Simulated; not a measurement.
Level of theory: DFT PBE, scalar-relativistic, plane waves, PAW. All cells share a 420 eV cutoff and Γ-centred k meshes spaced at most about 0.3 Å⁻¹ (about 0.25 or finer for metals, 2π included). Spin is collinear in cells that carry moments; the others ran without spin or lost their moments.

All energies are static (0 K, no zero-point motion).

Problem. Order these relaxed structures of VGa2N2 by energy, lowest first, with the energy over the lowest of them.
A.
(no moments)
```
V Ga N
1.0
     2.62583    0.00000    0.00000
     0.00000    2.62583    0.00000
     0.00000    0.00000    9.07784
V Ga N
1 2 2
Direct
  0.00000 0.00000 0.00000
  0.50000 0.50000 0.66328
  0.50000 0.50000 0.33672
  0.50000 0.50000 0.11882
  0.50000 0.50000 0.88118
```

B.
(parallel moments up to 0.6 μB)
```
Ga V N
1.0
     1.48761    0.85887    7.33440
    -1.48761    0.85887    7.33440
     0.00000   -1.71775    7.33440
Ga V N
2 1 2
Direct
  0.21842 0.21842 0.21842
  0.78158 0.78158 0.78158
  0.00000 0.00000 0.00000
  0.39014 0.39014 0.39014
  0.60986 0.60986 0.60986
```

C.
(opposed moments near 0.7 μB)
```
Ga V N
1.0
     2.93353    0.00000    0.00000
    -1.46677    2.54051    0.00000
     0.00000    0.00000   16.82509
Ga V N
4 2 4
Direct
  0.33333 0.66667 0.34138
  0.66667 0.33333 0.15862
  0.33333 0.66667 0.84138
  0.66667 0.33333 0.65862
  0.00000 0.00000 0.00000
  0.00000 0.00000 0.50000
  0.33333 0.66667 0.06939
  0.66667 0.33333 0.43061
  0.33333 0.66667 0.56939
  0.66667 0.33333 0.93061
```

Solution. C (0 meV/atom), B (29 meV/atom), A (238 meV/atom). Forms: C P-3m1; B R-3m; A P4/mmm. Counting N atoms around Ga and V (those within 1.25 times the shortest such distance or 1.15 times the sum of covalent radii, 1.27 where that leaves under three): C has V 6, Ga 3; B has V 6, Ga 3; A has V 8, Ga 1. All come from invented guesses.

For metals, differences of a few meV/atom aren't resolved. Weakly bound directions are ill-defined at this level, which has no dispersion term (P-3m1), and this can change margins and order among such cells. The magnetic state reached may not be the lowest. Cells relaxed within their symmetry can be saddle points. Some types were kept out of the candidates beforehand, so the set may lack a known form.
